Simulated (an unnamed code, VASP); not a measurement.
## P: VASP beside the unnamed code

File INCAR:

```
SYSTEM = P
PREC = Accurate
ENCUT = 600
EDIFF = 1E-7
ISMEAR = 0
SIGMA = 0.1
LREAL = .False.
LASPH = .True.
NELM = 100
ALGO = Normal
ISIF = 3
LWAVE = .False.
LCHARG = .False.
GGA = PE
IBRION = 2
NSW = 90
EDIFFG = -0.04
```

The input KPOINTS:

```
regular mesh
0
Gamma
  6 6 6
  0 0 0
```

Contents of POSCAR:

```
P
1.0
    0.0000000000      3.3756413433      2.6620331297
    2.9509320105      0.0000000000      2.6620331297
    2.9509320105      3.3756413433      0.0000000000
P
3
Direct
    0.6656156985      0.3139521121      0.6860478879
    0.3139521121      0.6656156985      0.3343843015
    0.8537621894      0.8537621894      0.1462378106
```

Input for the unnamed code:

```yaml
crystal:
  lattice:
    - [0.0, 3.3756413433, 2.6620331297]
    - [2.9509320105, 0.0, 2.6620331297]
    - [2.9509320105, 3.3756413433, 0.0]
  atoms:
    - { symbol: P, position: [0.6656156985, 0.3139521121, 0.6860478879] }
    - { symbol: P, position: [0.3139521121, 0.6656156985, 0.3343843015] }
    - { symbol: P, position: [0.8537621894, 0.8537621894, 0.1462378106] }
basis:
  ecutwfc: 420
kpoints:
  mp_grid: { grid: [6, 6, 6] }
hamiltonian:
  xc: pbe
scf:
  occupations: { method: gaussian, width: 0.1 }
  lower_state_search: "off"
output:
  forces: true
  stress: true
  eigenvalues: true
relax:
  adjacent_minimum: "off"
  f_tol: 0.04
  max_steps: 70
  cell: { stress_tol: 0.4 }
```

Alike in both runs: task relaxation of cell and atoms; functional PBE; k mesh 6 × 6 × 6; occupations gaussian, width 0.1 eV; no spin polarisation.

|  | VASP | unnamed code |
| --- | --- | --- |
| version | VASP 6.6.1 | unnamed code |
| potentials or method | VASP PAW PBE potentials, release 64 (P) | scalar-relativistic, plane waves, PAW |
| plane-wave cutoff (eV) | 600 | 420 |
| valence electrons in the cell | 15 | 15 |

```tsv
	VASP	unnamed code	unnamed code less VASP
gap on the k mesh at the Fermi level, each at its own relaxed structure (eV)	none	none	-
relaxed volume (Å³/atom)	23.80	19.52	-4.283
relaxed cell length with the largest relative difference (Å)	3.935	4.326	+0.3905
energy change over the relaxation (meV/atom)	-363	-469	-105.6
```

A gap of «none» marks a metal or a gap that the smearing closes. One of these differences is far larger than is usual between the two programs; its cause wasn't traced.

Caveats: the volume moved by over 15 %.
